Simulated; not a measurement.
All numbers below come from DFT PBE, scalar-relativistic, plane waves, PAW. Settings: cutoff 420 eV, Γ-centred meshes spaced at most about 0.3 Å⁻¹, and about 0.25 Å⁻¹ or finer for metals (2π included), Gaussian smearing. No spin polarisation.

All energies are static (0 K, no zero-point motion).

Compare these two cells of La₂Y₂O, each relaxed at this level.

A.

```
CELL_PARAMETERS angstrom
3.58910 0.00000 0.00000
-1.79455 3.10825 0.00000
0.00000 0.00000 12.08517
ATOMIC_POSITIONS crystal
La 0.33333 0.66667 0.62917
La 0.66667 0.33333 0.37083
Y 0.33333 0.66667 0.10930
Y 0.66667 0.33333 0.89070
O 0.00000 0.00000 0.00000
```

B.

```
CELL_PARAMETERS angstrom
3.71165 0.00000 0.00000
-1.85583 3.21438 0.00000
0.00000 0.00000 12.10197
ATOMIC_POSITIONS crystal
La 0.33333 0.66667 0.11758
La 0.66667 0.33333 0.88242
Y 0.66667 0.33333 0.38711
Y 0.33333 0.66667 0.61289
O 0.00000 0.00000 0.00000
```

Question: Which arrangement of the elements on these sites is preferred, and by what margin?

Answer: A is lower, by 68 meV/atom. The two share one framework of sites and differ in which element sits where. A has space group P-3m1 (No. 164), 27.0 Å³/atom and no gap on its mesh; B has space group P-3m1 (No. 164), 28.9 Å³/atom and no gap. Counting La or Y atoms around O (for each partner element, those within 1.25 times its shortest distance or 1.15 times the sum of covalent radii, where it is the nearest in units of that sum or under 1.3), A and B both have O 6. The denser one is the lower, and pressure would at first widen the difference. Both come from invented guesses. The lowest form computed isn't among them: it has space group I4/mmm (No. 139), 27.4 Å³/atom and lies 63 meV/atom below the best shown.
